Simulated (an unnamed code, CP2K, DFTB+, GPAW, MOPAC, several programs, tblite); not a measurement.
**Cd2SeO (ordering on zincblende) from semi-empirical methods to plane-wave DFT**

Cd2SeO as one 4-atom ordering (R3m) on the zincblende lattice, relaxed with r2SCAN in the unnamed code, was computed with several methods. It is trigonal, R3m (No. 160); a = 3.915 Å, c = 19.782 Å in the conventional setting, 21.88 Å³ an atom. O is surrounded by 4 Cd at 2.17–2.32 Å; Se is surrounded by 4 Cd at 2.58–2.64 Å; Cd is surrounded by 3 O at 2.32 Å and 1 Se at 2.64 Å; Cd is surrounded by 1 O at 2.17 Å and 3 Se at 2.58 Å. Computed, not measured; no magnetism was allowed, and whether the structure is a known phase isn't checked.

```
CELL_PARAMETERS angstrom
1.95762 1.13023 6.59401
-1.95762 1.13023 6.59401
0.00000 -2.26047 6.59401
ATOMIC_POSITIONS crystal
O 0.99873 0.99873 0.99873
Se 0.50471 0.50471 0.50471
Cd 0.63799 0.63799 0.63799
Cd 0.10857 0.10857 0.10857
```

Gaps and times are for a single point on this cell; volume and bulk modulus come from each method's own relaxation or energy curve at fixed shape, which is too stiff where a cell has free coordinates or axes. Times are rough, from shared hosts (AMD EPYC 7R13 Processor), and each method has its own mesh and cell size. A double dagger marks a value from a curve with shape and coordinates held. A star marks a curve whose lowest point is an end point. PM6 (MOPAC), PM7 (MOPAC), GFN1-xTB (tblite), GFN2-xTB (tblite) treat a cluster of cells at its zone centre, which samples few k points: where these miss a band edge, the gap comes out too large for that reason alone. Gaps from k meshes are read at a limited set of points (mesh, symmetry points, PBE's band edges), so each method's own least gap may be somewhat smaller. xTB and the PM methods were fitted mostly to molecules, and can miss a solid's gap by electronvolts. Minimal bases can be far off for gaps. d marks a direct gap, i an indirect one (no mark: not told apart), a dash a value that wasn't computed or didn't pass its checks.

```json
{"method": "light PBE (260 eV and a coarse mesh)", "kind": "light plane-wave", "gap (eV)": "overlap 0.11", "own volume (Å³/atom)": "–", "bulk modulus (GPa)": "–", "atoms computed": "4", "processor time": "2.5 s"}
{"method": "GFN1-xTB (DFTB+)", "kind": "tight binding", "gap (eV)": "overlap 0.05", "own volume (Å³/atom)": "–", "bulk modulus (GPa)": "–", "atoms computed": "4", "processor time": "–"}
{"method": "PM7 (MOPAC)", "kind": "semi-empirical", "gap (eV)": "4.73", "own volume (Å³/atom)": "23.62‡", "bulk modulus (GPa)": "147‡", "atoms computed": "108", "processor time": "–"}
{"method": "PBE", "kind": "semilocal", "gap (eV)": "overlap 0.11", "own volume (Å³/atom)": "22.68", "bulk modulus (GPa)": "62‡", "atoms computed": "4", "processor time": "13 s"}
{"method": "PM6 (MOPAC)", "kind": "semi-empirical", "gap (eV)": "3.04", "own volume (Å³/atom)": "–", "bulk modulus (GPa)": "–", "atoms computed": "108", "processor time": "–"}
{"method": "GFN1-xTB (tblite)", "kind": "tight binding", "gap (eV)": "0", "own volume (Å³/atom)": "24.40*‡", "bulk modulus (GPa)": "37*‡", "atoms computed": "108", "processor time": "–"}
{"method": "GFN2-xTB (tblite)", "kind": "tight binding", "gap (eV)": "0", "own volume (Å³/atom)": "23.84‡", "bulk modulus (GPa)": "29‡", "atoms computed": "108", "processor time": "–"}
{"method": "r2SCAN", "kind": "semilocal", "gap (eV)": "overlap 0.02", "own volume (Å³/atom)": "21.88", "bulk modulus (GPa)": "73‡", "atoms computed": "4", "processor time": "33 s"}
{"method": "PBE/single zeta (GPAW)", "kind": "small basis", "gap (eV)": "overlap 0.09", "own volume (Å³/atom)": "–", "bulk modulus (GPa)": "–", "atoms computed": "4", "processor time": "–"}
{"method": "PBE/SZV (CP2K)", "kind": "small basis", "gap (eV)": "0", "own volume (Å³/atom)": "23.94*‡", "bulk modulus (GPa)": "61*‡", "atoms computed": "4", "processor time": "–"}
{"method": "PBE/DZVP (CP2K)", "kind": "small basis", "gap (eV)": "overlap 0.12", "own volume (Å³/atom)": "23.02‡", "bulk modulus (GPa)": "61‡", "atoms computed": "4", "processor time": "–"}
```

Volumes against r2SCAN's: PBE +3.6 %.

With PBE and r2SCAN the bands overlap or touch, or nearly. Semilocal functionals can close a real gap, so this doesn't show a metal; small gaps of other methods may in turn close between the points read or with spin-orbit coupling, and the solid may be a semimetal.

Spin-orbit coupling is left out.
